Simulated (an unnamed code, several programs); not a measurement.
BiB2As, ordered on the zincblende lattice (P-4m2) with 4 atoms a cell, relaxed with r2SCAN in the unnamed code (plane waves, PAW): the symmetry is P-4m2 (No. 115, tetragonal); conventional cell a = 3.614 Å, c = 5.173 Å, 16.90 Å³ an atom. As has 4 B at 2.13 Å; B has 2 As at 2.13 Å and 2 Bi at 2.32 Å; Bi has 4 B at 2.32 Å. The cell was then scaled with its shape and fractional coordinates held, which makes it stiffer than a relaxed compression. The structure was generated, not taken from experiment, and needn't be the ground state; spin polarisation is off.

```csv
V (Å³/atom),E (meV/atom)
15.882,22.50
16.896,0.00
17.403,4.79
17.909,18.18
```

(1) Pass a cubic E = c₀ + c₁u + c₂u² + c₃u³, with u = V − 17.023 Å³, through these points.

(2) Where is the minimum, and what bulk modulus follows?

(3) Predict the energy and the pressure at the withheld volume, 16.389 Å³.

Answers

(1) c₀ = 0.30, c₁ = +4.851, c₂ = 19.046, c₃ = -1.9752 (meV and Å³).

(2) dE/du = 0 at u = -0.125, so V₀ = 16.90 Å³. B = V₀ d²E/dV² = 16.90 × (2c₂ + 6c₃u) = 16.90 × 39.573 = 669 meV/Å³, and 1 meV/Å³ is 0.16022 GPa: 107 GPa. A third-order Birch-Murnaghan fit to all five points gives 16.90 Å³ and 106 GPa.

(3) With u = -0.634: E ≈ 5.38 meV and P = −dE/dV ≈ +3.47 GPa. The run gives 5.32 meV and, from its stress, +3.46 GPa.

Cost: 5 of the runs behind this (r2SCAN single point; inputs of 4 atoms) took 5.9 to 6.8 s of wall time each (median 6.5 s), on 2 threads of Arm Neoverse V1. Launch command: `dft run input.yaml --threads 2 --pin off --max-ram 2764MiB --backend cpu --events-out ev --progress --plain --runs-dir out`. The hosts were shared, so the times are rough. The unnamed code was a development build.
